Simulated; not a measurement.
## Structures of Cd$_{3}$Br: which is lowest?

Plane-wave DFT with scalar-relativistic PAW potentials, cutoff 420 eV, Γ-centred meshes chosen by cell and gap, Gaussian smearing with energies taken to zero width. Every cell was relaxed (cell and atoms) in a run of its own, within the symmetry of its start. Functional: PBE.

Relaxed structures (starts from databases or built by putting these elements on another compound's sites):
A. R-3c, 8 atoms in the computed cell, a = 7.509 Å, c = 13.698 Å; sites (symmetry × multiplicity) Cd .2 × 18, Br -3. × 6; start: built
B. Pm-3m, 4 atoms in the computed cell, a = 6.468 Å; sites (symmetry × multiplicity) Cd 4/mm.m × 3, Br m-3m × 1; start: built

**Question.** Rank them by energy. Could pressure change the order?

**Answer.**
| structure | group | E − E(lowest) (meV/atom) | V (Å³/atom) | gap on mesh (eV) |
| --- | --- | --- | --- | --- |
| A | R-3c | 0.0 | 27.87 | 0.00 |
| B | Pm-3m | 499 | 67.64 | 0.00 |

A is lowest, 499 meV/atom under B. The lowest is also the densest of these, so pressure wouldn't bring one of the others in at first order. Other structures may lie lower than all of these, and vibrations aren't counted.

Spin polarisation was left out, and a magnetic state may lie lower.

Cost: of two timed runs behind this (PBE cell relaxation; inputs of 4 to 8 atoms), the shorter took 42 s of wall time and the longer 66 s, on one thread of Intel Xeon 6975P-C (Granite Rapids). Launch command: `dft run input.yaml --threads 1 --pin off --max-ram 2560MiB --backend cpu --events-out ev --progress --plain --runs-dir out`. The hosts were shared, and the program was a development build.
